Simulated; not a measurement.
Method: DFT PBE, scalar-relativistic, plane waves, PAW, and for the lanthanide a 4f-in-core norm-conserving potential. Settings: cutoff 660 eV, Γ-centred meshes spaced at most about 0.3 Å⁻¹, and about 0.25 Å⁻¹ or finer for metals (2π included), Gaussian smearing. No spin polarisation in the final relaxations.

All energies are static (0 K, no zero-point motion). All come from trial cells, and lower structures may exist.

Question: Which of these relaxed structures of Nd3BeCl is the lowest in energy?
A.

```
CELL_PARAMETERS angstrom
5.42784 0.00000 0.00000
0.00000 5.42784 0.00000
0.00000 0.00000 5.42784
ATOMIC_POSITIONS crystal
Nd 0.50000 0.00000 0.50000
Nd 0.50000 0.50000 0.00000
Nd 0.00000 0.50000 0.50000
Be 0.50000 0.50000 0.50000
Cl 0.00000 0.00000 0.00000
```

B.

```
CELL_PARAMETERS angstrom
3.56667 2.05922 3.65760
-3.56667 2.05922 3.65760
0.00000 -4.11844 3.65760
ATOMIC_POSITIONS crystal
Nd 0.61515 0.38485 0.00000
Nd 0.00000 0.61515 0.38485
Nd 0.38485 0.00000 0.61515
Be 0.50000 0.50000 0.50000
Cl 0.00000 0.00000 0.00000
```

C.

```
CELL_PARAMETERS angstrom
5.65223 0.00000 0.00000
0.00000 5.65223 0.00000
0.00000 0.00000 5.51914
ATOMIC_POSITIONS crystal
Nd 0.50000 0.00000 0.50000
Nd 0.00000 0.50000 0.50000
Nd 0.50000 0.50000 0.00000
Be 0.50000 0.50000 0.50000
Cl 0.00000 0.00000 0.50000
```

D.

```
CELL_PARAMETERS angstrom
5.29365 0.00000 0.00000
0.00000 5.29365 0.00000
0.00000 0.00000 5.29365
ATOMIC_POSITIONS crystal
Nd 0.00000 0.50000 0.50000
Nd 0.50000 0.00000 0.50000
Nd 0.50000 0.50000 0.00000
Be 0.00000 0.00000 0.00000
Cl 0.50000 0.50000 0.50000
```

Answer: C. It has space group P4/mmm (No. 123); the next, D, with the antiperovskite type, space group Pm-3m (No. 221), lies 111 meV/atom higher. Counting Be or Nd atoms around Cl (for each partner element, those within 1.25 times its shortest distance or 1.15 times the sum of covalent radii, where it is the nearest in units of that sum or under 1.3), the lowest has Cl 4 and the next has Cl 6.

The k mesh leaves some 4 meV/atom of noise in the energy of each metallic cell. Cells relaxed within their symmetry can be saddle points. Some candidate types were left out of the draw beforehand, so a known form may be missing.

The lanthanide is trivalent by construction, without f bands, f moments or other valences.

Cost: 4 of the runs behind this (PBE cell relaxation; inputs of 5 atoms) took 2.1 to 4.6 min of wall time each, on one thread of Intel Xeon at 2.5 GHz (Skylake/Cascade Lake). Launch command: `dft run input.yaml --threads 1 --pin off --max-ram 2560MiB --backend cpu --events-out ev --progress --plain --runs-dir out`. The hosts were shared, so the times are rough. The program was a development build.
